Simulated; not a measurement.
Theory: DFT PBE, scalar-relativistic, plane waves, PAW. Settings: cutoff 420 eV, Γ-centred meshes spaced at most about 0.3 Å⁻¹, and about 0.25 Å⁻¹ or finer for metals (2π included), Gaussian smearing. No spin polarisation.

These are static total energies at zero pressure.

Question: Order these relaxed structures of SrAl3O2 by energy, lowest first, with the energy over the lowest of them.
A.

Space group P6/mmm (No. 191). a = 6.222 Å, b = 6.222 Å, c = 3.103 Å, α = 90.00°, β = 90.00°, γ = 120.00°
| atom | site | symmetry | x | y | z |
| --- | --- | --- | --- | --- | --- |
| Sr | 1b | 6/mmm | 0.0000 | 0.0000 | 0.5000 |
| Al | 3g | mmm | 0.5000 | 0.0000 | 0.5000 |
| O | 2c | -6m2 | 0.3333 | 0.6667 | 0.0000 |

B.

Space group P6/mmm (No. 191). a = 6.401 Å, b = 6.401 Å, c = 3.348 Å, α = 90.00°, β = 90.00°, γ = 120.00°
```json
{"atom": "Sr", "site": "1a", "symmetry": "6/mmm", "x": "0.0000", "y": "0.0000", "z": "0.0000"}
{"atom": "Al", "site": "3g", "symmetry": "mmm", "x": "0.5000", "y": "0.0000", "z": "0.5000"}
{"atom": "O", "site": "2d", "symmetry": "-6m2", "x": "0.3333", "y": "0.6667", "z": "0.5000"}
```

C.

Space group P6mm (No. 183). a = 5.213 Å, b = 5.213 Å, c = 5.039 Å, α = 90.00°, β = 90.00°, γ = 120.00°
```tsv
atom	site	symmetry	x	y	z
Sr	1a	6mm	0.0000	0.0000	0.0949
Al	3c	2mm	0.5000	0.0000	0.5448
O	2b	3m.	0.3333	0.6667	0.7783
```

Answer: C (0 meV/atom), B (362 meV/atom), A (929 meV/atom). Counting O atoms around Al and Sr (those within 1.25 times the shortest such distance or 1.15 times the sum of covalent radii; the shortest distance is added where it is long for a bond): C has Sr 6 from 3.4 Å, Al 2; B has Sr 12 from 4.1 Å, Al 2; A has Sr 12 from 3.9 Å, Al 4 from 2.4 Å. All come from invented guesses. The lowest form computed isn't among them: it has space group P-3m1 (No. 164), 14.0 Å³/atom and lies 56 meV/atom below the best shown.

In P6mm, P6/mmm at 19.8 Å³/atom, P6/mmm at 17.3 Å³/atom an odd number of electrons in the primitive cell allows no gap without spin; a larger cell or a magnetic state could open one. A magnetic state wasn't ruled out in cells without spin, among them P6mm, P6/mmm at 19.8 Å³/atom, P6/mmm at 17.3 Å³/atom. Cells relaxed within their symmetry can be saddle points. Some types were kept out of the candidates beforehand, so the set may lack a known form.
